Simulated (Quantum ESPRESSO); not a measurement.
# GaF (F-43m) in Quantum ESPRESSO: a series of runs, part 2 of 2

Quantum ESPRESSO 7.5. Earlier steps stand in the parts before.

### Step 3. Phonons and Raman activities, PBE

Contents of pw.in:

```
&CONTROL
  calculation = 'scf'
  prefix = 'pwscf'
  outdir = './tmp'
  pseudo_dir = './pseudo'
  tprnfor = .true.
  tstress = .true.
  disk_io = 'low'
/
&SYSTEM
  ibrav = 0
  nat = 2
  ntyp = 2
  ecutwfc = 56
  ecutrho = 448
  nbnd = 20
  occupations = 'smearing'
  smearing = 'fd'
  degauss = 0.00367493
/
&ELECTRONS
  conv_thr = 4d-10
  electron_maxstep = 120
  mixing_beta = 0.5
/
ATOMIC_SPECIES
Ga    69.7230 ga_pbe_v1.4.uspp.F.UPF
F     18.9984 f_pbe_v1.4.uspp.F.UPF
CELL_PARAMETERS angstrom
   0.0000000000    2.5769602800    2.5769602800
   2.5769602800    0.0000000000    2.5769602800
   2.5769602800    2.5769602800    0.0000000000
ATOMIC_POSITIONS crystal
Ga     0.2500000000    0.2500000000    0.2500000000
F      0.0000000000    0.0000000000    0.0000000000
K_POINTS automatic
4 4 4 1 1 1
```

Contents of relax.in:

```
&CONTROL
  calculation = 'vc-relax'
  prefix = 'pwscf'
  outdir = './tmp'
  pseudo_dir = './pseudo'
  tprnfor = .true.
  tstress = .true.
  disk_io = 'low'
  nstep = 40
  forc_conv_thr = 0.0001
  etot_conv_thr = 1d-06
/
&SYSTEM
  ibrav = 0
  nat = 2
  ntyp = 2
  ecutwfc = 56
  ecutrho = 448
  nbnd = 20
  occupations = 'smearing'
  smearing = 'fd'
  degauss = 0.00367493
/
&ELECTRONS
  conv_thr = 4d-10
  electron_maxstep = 120
  mixing_beta = 0.5
/
&IONS
  ion_dynamics = 'bfgs'
/
&CELL
  cell_dynamics = 'bfgs'
  press = 0
  press_conv_thr = 0.2
/
ATOMIC_SPECIES
Ga    69.7230 ga_pbe_v1.4.uspp.F.UPF
F     18.9984 f_pbe_v1.4.uspp.F.UPF
CELL_PARAMETERS angstrom
   0.0000000000    2.5769602800    2.5769602800
   2.5769602800    0.0000000000    2.5769602800
   2.5769602800    2.5769602800    0.0000000000
ATOMIC_POSITIONS crystal
Ga     0.2500000000    0.2500000000    0.2500000000
F      0.0000000000    0.0000000000    0.0000000000
K_POINTS automatic
4 4 4 1 1 1
```

Contents of scf2.in:

```
&CONTROL
  calculation = 'scf'
  prefix = 'pwscf'
  outdir = './tmp'
  pseudo_dir = './pseudo'
  tprnfor = .true.
  tstress = .true.
  disk_io = 'low'
/
&SYSTEM
  ibrav = 0
  nat = 2
  ntyp = 2
  ecutwfc = 56
  ecutrho = 448
  nbnd = 20
  occupations = 'fixed'
/
&ELECTRONS
  conv_thr = 1d-13
  electron_maxstep = 120
  mixing_beta = 0.5
  startingpot = 'file'
  startingwfc = 'file'
/
ATOMIC_SPECIES
Ga    69.7230 ga_pbe_v1.4.uspp.F.UPF
F     18.9984 f_pbe_v1.4.uspp.F.UPF
CELL_PARAMETERS angstrom
   0.0000000000    2.8345235602    2.8345235602
   2.8345235602    0.0000000000    2.8345235602
   2.8345235602    2.8345235602    0.0000000000
ATOMIC_POSITIONS crystal
Ga     0.2500000000    0.2500000000    0.2500000000
F      0.0000000000    0.0000000000    0.0000000000
K_POINTS automatic
4 4 4 1 1 1
```

Contents of ph.in:

```
raman of GaF
&INPUTPH
  prefix = 'pwscf'
  outdir = './tmp'
  tr2_ph = 1d-18
  fildyn = 'dyn'
  niter_ph = 90
  alpha_mix(1) = 0.7
  epsil = .true.
/
0.0000000000 0.0000000000 0.0000000000
```

Contents of dynmat.in:

```
&INPUT
  fildyn = 'dyn'
  asr = 'crystal'
  lperm = .true.
  filout = 'dynmat.disp'
  fileig = 'dynmat.eig'
/
```

Contents of dynmat_lo.in:

```
&INPUT
  fildyn = 'dyn'
  asr = 'crystal'
  filout = 'dynmat_lo.disp'
  fileig = 'dynmat_lo.eig'
  q(1) = 0
  q(2) = 0
  q(3) = 1
/
```

Contents of scf_1x+.in:

```
&CONTROL
  calculation = 'scf'
  prefix = 'pwscf'
  outdir = './tmp'
  pseudo_dir = './pseudo'
  tprnfor = .true.
  disk_io = 'low'
/
&SYSTEM
  ibrav = 0
  nat = 2
  ntyp = 2
  ecutwfc = 56
  ecutrho = 448
  nbnd = 20
  occupations = 'fixed'
/
&ELECTRONS
  conv_thr = 1d-12
  electron_maxstep = 120
  mixing_beta = 0.5
/
ATOMIC_SPECIES
Ga    69.7230 ga_pbe_v1.4.uspp.F.UPF
F     18.9984 f_pbe_v1.4.uspp.F.UPF
CELL_PARAMETERS angstrom
   0.0000000000    2.8345235602    2.8345235602
   2.8345235602    0.0000000000    2.8345235602
   2.8345235602    2.8345235602    0.0000000000
ATOMIC_POSITIONS crystal
Ga     0.2473540527    0.2526459473    0.2526459473
F      0.0000000000    0.0000000000    0.0000000000
K_POINTS automatic
4 4 4 1 1 1
```

Contents of eps_1x+.in:

```
dielectric tensor, atom 1 moved
&INPUTPH
  prefix = 'pwscf'
  outdir = './tmp'
  tr2_ph = 1d-16
  epsil = .true.
  trans = .false.
  zeu = .false.
/
0.0 0.0 0.0
```

Contents of scf_1x-.in:

```
&CONTROL
  calculation = 'scf'
  prefix = 'pwscf'
  outdir = './tmp'
  pseudo_dir = './pseudo'
  tprnfor = .true.
  disk_io = 'low'
/
&SYSTEM
  ibrav = 0
  nat = 2
  ntyp = 2
  ecutwfc = 56
  ecutrho = 448
  nbnd = 20
  occupations = 'fixed'
/
&ELECTRONS
  conv_thr = 1d-12
  electron_maxstep = 120
  mixing_beta = 0.5
/
ATOMIC_SPECIES
Ga    69.7230 ga_pbe_v1.4.uspp.F.UPF
F     18.9984 f_pbe_v1.4.uspp.F.UPF
CELL_PARAMETERS angstrom
   0.0000000000    2.8345235602    2.8345235602
   2.8345235602    0.0000000000    2.8345235602
   2.8345235602    2.8345235602    0.0000000000
ATOMIC_POSITIONS crystal
Ga     0.2526459473    0.2473540527    0.2473540527
F      0.0000000000    0.0000000000    0.0000000000
K_POINTS automatic
4 4 4 1 1 1
```

Contents of eps_1x-.in:

```
dielectric tensor, atom 1 moved
&INPUTPH
  prefix = 'pwscf'
  outdir = './tmp'
  tr2_ph = 1d-16
  epsil = .true.
  trans = .false.
  zeu = .false.
/
0.0 0.0 0.0
```

Potentials or basis: GBRV 1.5 PBE.

Run with:

```console
$ OMP_NUM_THREADS=1 mpirun -n 4 pw.x -nk 2 -in pw.in > pw.out
$ OMP_NUM_THREADS=1 mpirun -n 4 pw.x -nk 2 -in relax.in > relax.out
$ OMP_NUM_THREADS=1 mpirun -n 4 pw.x -nk 2 -in scf2.in > scf2.out
$ OMP_NUM_THREADS=1 mpirun -n 4 ph.x -nk 2 -in ph.in > ph.out
$ OMP_NUM_THREADS=1 mpirun -n 1 dynmat.x -in dynmat.in > dynmat.out
$ OMP_NUM_THREADS=1 mpirun -n 1 dynmat.x -in dynmat_lo.in > dynmat_lo.out
$ OMP_NUM_THREADS=1 mpirun -n 4 pw.x -nk 2 -in scf_1x+.in > scf_1x+.out
$ OMP_NUM_THREADS=1 mpirun -n 4 ph.x -nk 2 -in eps_1x+.in > eps_1x+.out
$ OMP_NUM_THREADS=1 mpirun -n 4 pw.x -nk 2 -in scf_1x-.in > scf_1x-.out
$ OMP_NUM_THREADS=1 mpirun -n 4 ph.x -nk 2 -in eps_1x-.in > eps_1x-.out
$ OMP_NUM_THREADS=1 mpirun -n 4 pw.x -nk 2 -in scf_1y+.in > scf_1y+.out
$ OMP_NUM_THREADS=1 mpirun -n 4 ph.x -nk 2 -in eps_1y+.in > eps_1y+.out
$ OMP_NUM_THREADS=1 mpirun -n 4 pw.x -nk 2 -in scf_1y-.in > scf_1y-.out
$ OMP_NUM_THREADS=1 mpirun -n 4 ph.x -nk 2 -in eps_1y-.in > eps_1y-.out
$ OMP_NUM_THREADS=1 mpirun -n 4 pw.x -nk 2 -in scf_1z+.in > scf_1z+.out
$ OMP_NUM_THREADS=1 mpirun -n 4 ph.x -nk 2 -in eps_1z+.in > eps_1z+.out
$ OMP_NUM_THREADS=1 mpirun -n 4 pw.x -nk 2 -in scf_1z-.in > scf_1z-.out
$ OMP_NUM_THREADS=1 mpirun -n 4 ph.x -nk 2 -in eps_1z-.in > eps_1z-.out
```

pw.out:

```text
This program is part of the open-source Quantum ESPRESSO suite
     for quantum simulation of materials; please cite
         "P. Giannozzi et al., J. Phys.:Condens. Matter 21 395502 (2009);
         "P. Giannozzi et al., J. Phys.:Condens. Matter 29 465901 (2017);
         "P. Giannozzi et al., J. Chem. Phys. 152 154105 (2020);
     in publications or presentations arising from this work. More details at

     Message from routine setup:
     using ibrav=0 with symmetry is DISCOURAGED, use correct ibrav instead

     K-points division:     npool     =       2
     Subspace diagonalization in iterative solution of the eigenvalue problem:
     a serial algorithm will be used

     --------------------
     sticks:   dense  smooth     PW     G-vecs:    dense   smooth      PW
     Min         741     372    111                18558     6553    1114
     Max         742     373    112                18559     6554    1115
     Sum        1483     745    223                37117    13107    2229

     Using Slab Decomposition
[... 206 lines left out ...]
    -7.4703  -0.7726   0.5410   0.6982   6.5037   8.3005  12.1265  13.1746
    14.4876  19.3871  24.2587  25.6315

          k = 0.2652 0.2652 0.2652 (  1634 PWs)   bands (ev):
[... 7 lines left out ...]
   -87.1785 -87.1785 -87.1785 -17.4539  -7.5775  -7.5534  -7.5215  -7.5112
    -7.4474  -0.7655   0.3802   0.9275   6.1696   9.1107  10.8869  13.3982
    16.7379  20.6519  21.3490  23.6447

     the Fermi energy is     7.4734 ev

!    total energy              =    -463.97904856 Ry
     estimated scf accuracy    <          4.7E-11 Ry
     smearing contrib. (-TS)   =      -0.00000000 Ry
     internal energy E=F+TS    =    -463.97904856 Ry

     The total energy is F=E-TS. E is the sum of the following terms:
     one-electron contribution =    -402.55824142 Ry
     hartree contribution      =     211.33136001 Ry
     xc contribution           =     -57.84290301 Ry
     ewald contribution        =    -214.90926414 Ry

     convergence has been achieved in  10 iterations

     Forces acting on atoms (cartesian axes, Ry/au):

     atom    1 type  1   force =    -0.00000000   -0.00000000    0.00000000
     atom    2 type  2   force =     0.00000000    0.00000000    0.00000000

     Total force =     0.000000     Total SCF correction =     0.000000

     Computing stress (Cartesian axis) and pressure

          total   stress  (Ry/bohr**3)                   (kbar)     P=      143.22
   0.00097359   0.00000000  -0.00000000          143.22        0.00       -0.00
  -0.00000000   0.00097359  -0.00000000           -0.00      143.22       -0.00
  -0.00000000   0.00000000   0.00097359           -0.00        0.00      143.22

=------------------------------------------------------------------------------=
   JOB DONE.
=------------------------------------------------------------------------------=
```

scf2.out:

```text
This program is part of the open-source Quantum ESPRESSO suite
     for quantum simulation of materials; please cite
         "P. Giannozzi et al., J. Phys.:Condens. Matter 21 395502 (2009);
         "P. Giannozzi et al., J. Phys.:Condens. Matter 29 465901 (2017);
         "P. Giannozzi et al., J. Chem. Phys. 152 154105 (2020);
[... 217 lines left out ...]
  -0.00000000   0.00001936   0.00000000           -0.00        2.85        0.00
  -0.00000000   0.00000000   0.00001936           -0.00        0.00        2.85

=------------------------------------------------------------------------------=
   JOB DONE.
=------------------------------------------------------------------------------=
```

What came out:

```
Free energy                                             : -6313.1714 eV
Relaxed volume                                          : 22.77 Å³/atom
Relaxed cell                                            : a = 4.009 Å, b = 4.009 Å, c = 4.009 Å, α = 60.00°, β = 60.00°, γ = 60.00°
Space group after relaxing (to 0.05 Å)                  : F-43m (No. 216)
Pressure after relaxing                                 : 0.3 GPa
Electronic dielectric tensor (diagonal)                 : 3.93
Born charges (mean of the diagonal)                     : Ga +1.51; F -1.50 e
Highest phonon frequency at Γ, LO-TO splitting left out : 70 cm⁻¹
Static dielectric tensor (diagonal)                     : 37.72
```

Step by step:
```
step  energy change (eV)  largest force (eV/Å)  pressure (GPa)  volume (Å³)
   1              0.0000                0.0000           14.32        34.23
   2             -0.1875                0.0000            9.39        36.79
   3             -0.3197                0.0000            5.16        39.75
   4             -0.3986                0.0000            1.02        44.06
   5             -0.4031                0.0000            0.17        45.28
   6             -0.4032                0.0000            0.01        45.53
   7             -0.4032                0.0000            0.00        45.55
```

Final structure:
```
Ga F
1.0
     0.00000    2.83452    2.83452
     2.83452    0.00000    2.83452
     2.83452    2.83452    0.00000
Ga F
1 1
Direct
  0.25000 0.25000 0.25000
  0.00000 0.00000 0.00000
```

Phonon frequencies in cm⁻¹ (negative: imaginary):
| q point | frequencies |
| --- | --- |
| (0.000, 0.000, 0.000) | -2 -2 -2 70 70 70 |

Electronic dielectric tensor:
```
3.93 0.00 0.00
0.00 3.93 0.00
0.00 0.00 3.93
```

Born effective charge tensors (e):
atom 1, Ga
```
1.51 0.00 0.00
0.00 1.51 0.00
0.00 0.00 1.51
```
atom 2, F
```
-1.50  0.00  0.00
 0.00 -1.50  0.00
 0.00  0.00 -1.50
```

Optical modes at Γ, degenerate ones joined, polar ones without the macroscopic field:
| cm⁻¹ | components | symmetry | active in | IR intensity, summed ((D/Å)²/amu) |
| --- | --- | --- | --- | --- |
| 70 | 3 | T2 | IR and Raman | 10.48 |

Zone-centre frequencies without and with the macroscopic field along z (cm⁻¹):
|  | optical modes in rising order |
| --- | --- |
| without | 70 70 70 |
| with the field | 70 70 216 |

Static dielectric tensor, electrons and zone-centre modes:
```
37.72  0.00  0.00
 0.00 37.72  0.00
 0.00  0.00 37.72
```

Non-resonant Raman activities from finite differences of the dielectric tensor, degenerate modes summed:
```
cm⁻¹  modes  symmetry  activity (Å⁴/amu)
  70      3        T2               14.8
```

Volume times the derivative of the susceptibility by an atom's move (Å²), components over 0.05:
```csv
atom,move,component,value
1 Ga,x,yz,-1.87
1 Ga,y,xz,-1.87
1 Ga,z,xy,-1.87
2 F,x,yz,1.87
2 F,y,xz,1.87
2 F,z,xy,1.87
```

Caveat: the volume moved by over 15 % at a fixed basis, so the end points are rough.
